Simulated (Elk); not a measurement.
# Ba (bcc type) with the speed of light scaled

```
CELL_PARAMETERS angstrom
-2.37889 2.37889 2.37889
2.37889 -2.37889 2.37889
2.37889 2.37889 -2.37889
ATOMIC_POSITIONS crystal
Ba 0.00000 0.00000 0.00000
```

The cell is held at a set volume and isn't relaxed, so it needn't be at zero pressure.

Computed with Elk 11.2.3 (with local patches); functional LDA, scalar-relativistic. Settings: a Γ-centred 11×11×11 k mesh, Fermi–Dirac smearing of 0.082 eV, R·Kmax = 7.5, lmax = 8, sphere radii Ba 2.60 bohr, no spin polarisation. Methods: all-electron APW+lo with Dirac cores.

Spin–orbit coupling is left out of the bands (the Dirac cores keep it), which matters for the heavy atoms. Elk's basis wasn't converged run by run.

The speed of light is multiplied by the factor in the first column at a fixed cell: 100 is the non-relativistic limit, and factors under 1 make relativity stronger than in nature. Core levels are depths below the Fermi level (valence top where gapped); d and s states are counted within 12 eV under the Fermi level.

```tsv
c/c0	N(EF), interpolated DOS (states/eV/atom)	Ba 4s (eV)	Ba 4p splitting (eV)	filled s in the sphere (e)	sphere electrons − Z, Ba
0.75	0.97	255.8	30.43	0.09	?
0.8	1.01	250.5	25.98	0.09	-2.715
1	1.12	237.8	15.48	0.08	-2.737
1.3	1.22	229.5	8.72	0.08	-2.753
100	1.38	218.8	0.00	0.07	-2.777
```

**Question.** Fill in "sphere electrons − Z, Ba" for the row "0.75".

**Answer.** -2.706.

Cost: 5 timed runs behind this took 21 to 22 s of wall time each (median 22 s), on one thread of Intel Xeon Platinum 8259CL (Skylake/Cascade Lake). Launch command: `OMP_NUM_THREADS=1 elk`. The hosts were shared with other jobs, which can slow a run.
